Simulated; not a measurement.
Computed with DFT PBE, scalar-relativistic, plane waves, PAW. All cells share a 420 eV cutoff and Γ-centred k meshes spaced at most about 0.3 Å⁻¹ (about 0.25 or finer for metals, 2π included). No spin polarisation.

Temperature and zero-point effects are left out.

Compare these two cells of RbS3, each relaxed at this level.

A.

```xyz
4
Lattice="0.0000 3.5792 3.5792 3.5792 0.0000 3.5792 3.5792 3.5792 0.0000" Properties=species:S:1:pos:R:3 pbc="T T T"
Rb    0.0000    0.0000    0.0000
S     3.5792    3.5792    3.5792
S     1.7896    1.7896    1.7896
S     5.3688    5.3688    5.3688
```

B.

```xyz
8
Lattice="5.6983 0.0000 0.0000 -2.8491 4.9348 0.0000 0.0000 0.0000 9.2387" Properties=species:S:1:pos:R:3 pbc="T T T"
Rb    0.0000    3.2899    2.3097
Rb    2.8491    1.6449    6.9291
S     0.0000    0.0000    2.3097
S     0.0000    0.0000    6.9291
S     0.0000    3.2899    5.9552
S     2.8491    1.6449    1.3358
S     0.0000    3.2899    7.9029
S     2.8491    1.6449    3.2835
```

**Question.** Which would you expect to be lower, and how large is the difference?

**Answer.** B is lower, by 0.39 eV/atom. A has the BiF3 (D0_3) type, space group Fm-3m (No. 225), 22.9 Å³/atom and no gap on its mesh; B has the anti-Na3As type, space group P6_3/mmc (No. 194), 32.5 Å³/atom and no gap. Counting S atoms around Rb (those within 1.25 times the shortest such distance or 1.15 times the sum of covalent radii; a plus sign parts nearer from farther groups), A has Rb 8+6 and B has Rb 11. B holds S–S pairs (shortest 1.95 Å); in A the shortest S–S distance is 3.10 Å. The lower one is the more open, so pressure narrows the difference. Even the lower one lies +0.24 eV/atom against the reference forms of the elements (uncorrected), so neither is stable at this level. Both come from invented guesses.

In Fm-3m an odd number of electrons in the primitive cell allows no gap without spin; a larger cell or a magnetic state could open one. A magnetic state wasn't ruled out in cells without spin, among them Fm-3m, P6_3/mmc. Cells relaxed within their symmetry can be saddle points.
